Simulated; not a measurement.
An input (plane waves, PAW) for ThRh2Ge2 in the ThCr2Si2-type structure that has something wrong with it:

```yaml
crystal:
  lattice:
    - [-2.0962697542, 2.0962697542, 5.2290250749]
    - [2.0962697542, -2.0962697542, 5.2290250749]
    - [2.0962697542, 2.0962697542, -5.2290250749]
  atoms:
    - { symbol: Th, position: [0.0, 0.0, 0.0], spin: 2.0 }
    - { symbol: Rh, position: [0.75, 0.25, 0.5] }
    - { symbol: Rh, position: [0.25, 0.75, 0.5] }
    - { symbol: Ge, position: [0.3783908746, 0.3783908746, 0.0] }
    - { symbol: Ge, position: [0.6216091254, 0.6216091254, 0.0] }
basis:
  ecutwfc: 420
  ecutrho_ratio: 4
kpoints:
  mp_grid: { grid: [10, 10, 10] }
hamiltonian:
  xc: pbe
scf:
  occupations: { method: gaussian, width: 0.05 }
  max_iter: 100
output:
  forces: true
  stress: true
```

Launched as:
```sh
dft run input.yaml --threads 4 --pin off --max-ram 8192MiB --backend cpu --events-out ev --progress --plain --runs-dir out
```

Problem. What is wrong with it?

Solution. A moment without spin polarisation. Against the sound input: crystal.atoms[0].spin: 2.0 (the cap on iterations is only a precaution).

What the program printed:

```
Error: inconsistent input (magnetization.spin_polarized): false but per-atom `spin:`, `per_species`, `initial_magnetization`, `magnetic_field`, or `spin_locking` is set
```

The input was refused before any iteration. Cost: 0.04 s on 4 threads of Arm Neoverse V1 (shared host), peak memory 0.03 GiB. The run before the change (PBE, 420 eV, 10×10×10 mesh) gave:

| run | P (GPa) | gap on the mesh (eV) | cell moment (μB) | largest force component (eV/Å) |
| --- | --- | --- | --- | --- |
| sound | 0.0 | metal | – | 0.000 |

The start was a prototype's sites filled with these elements; the Crystallography Open Database holds the compound in this structure.
